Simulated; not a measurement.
All numbers below come from DFT PBE, scalar-relativistic, plane waves, PAW, and for the lanthanide a 4f-in-core norm-conserving potential. Settings: cutoff 690 eV, Γ-centred meshes spaced at most about 0.3 Å⁻¹, and about 0.25 Å⁻¹ or finer for metals (2π included), Gaussian smearing. No spin polarisation in the final relaxations.

All energies are static (0 K, no zero-point motion). All come from trial cells, and lower structures may exist.

Task: Order these relaxed structures of LiTbBr3 by energy, lowest first, with the energy over the lowest of them.
A.

Space group P4mm (No. 99). a = 5.217 Å, b = 5.217 Å, c = 5.264 Å, α = 90.00°, β = 90.00°, γ = 90.00°
```json
{"atom": "Li", "site": "1b", "symmetry": "4mm", "x": "0.5000", "y": "0.5000", "z": "0.4688"}
{"atom": "Tb", "site": "1a", "symmetry": "4mm", "x": "0.0000", "y": "0.0000", "z": "0.1802"}
{"atom": "Br", "site": "2c", "symmetry": "2mm.", "x": "0.5000", "y": "0.0000", "z": "0.4209"}
{"atom": "Br", "site": "1b", "symmetry": "4mm", "x": "0.5000", "y": "0.5000", "z": "0.9468"}
```

B.

Space group Pm-3m (No. 221). a = 4.976 Å, b = 4.976 Å, c = 4.976 Å, α = 90.00°, β = 90.00°, γ = 90.00°
```json
{"atom": "Li", "site": "1a", "symmetry": "m-3m", "x": "0.0000", "y": "0.0000", "z": "0.0000"}
{"atom": "Tb", "site": "1b", "symmetry": "m-3m", "x": "0.5000", "y": "0.5000", "z": "0.5000"}
{"atom": "Br", "site": "3d", "symmetry": "4/mm.m", "x": "0.5000", "y": "0.0000", "z": "0.0000"}
```

C.

Space group P6/mmm (No. 191). a = 6.273 Å, b = 6.273 Å, c = 6.559 Å, α = 90.00°, β = 90.00°, γ = 120.00°
```tsv
atom	site	symmetry	x	y	z
Li	1b	6/mmm	0.0000	0.0000	0.5000
Tb	1a	6/mmm	0.0000	0.0000	0.0000
Br	3f	mmm	0.5000	0.0000	0.0000
```

Result: A (0 meV/atom), B (174 meV/atom), C (808 meV/atom). Forms: A P4mm; B cubic perovskite type, Pm-3m; C P6/mmm. Counting Br atoms around Li and Tb (those within 1.25 times the shortest such distance or 1.15 times the sum of covalent radii, 1.27 where that leaves under three; the shortest distance is added where it exceeds 1.18 times the sum of covalent radii): A has Li 6, Tb 4; B has Li 6, Tb 12; C has Li 12 from 4.5 Å, Tb 6.

In P4mm, Pm-3m, P6/mmm an odd number of valence electrons (the lanthanide is held trivalent, its 4f shell in the core) allows no gap without spin; another valence of the lanthanide, a larger cell or a magnetic state could open one. A magnetic state wasn't ruled out in cells without spin, among them Pm-3m, P6/mmm. Cells relaxed within their symmetry can be saddle points. Some structure types and database cells were kept out of the candidates from the start, so a known form may be missing.

The lanthanide is trivalent by construction, without f bands, f moments or other valences.

Time and hardware: 3 of the runs behind this (PBE cell relaxation; inputs of 5 atoms) took 2.7 to 3.7 min of wall time each, on one thread of Intel Xeon at 2.5 GHz (Skylake/Cascade Lake). Launch command: `dft run input.yaml --threads 1 --pin off --max-ram 2560MiB --backend cpu --events-out ev --progress --plain --runs-dir out`. The hosts were shared with other jobs. The program was a development build.
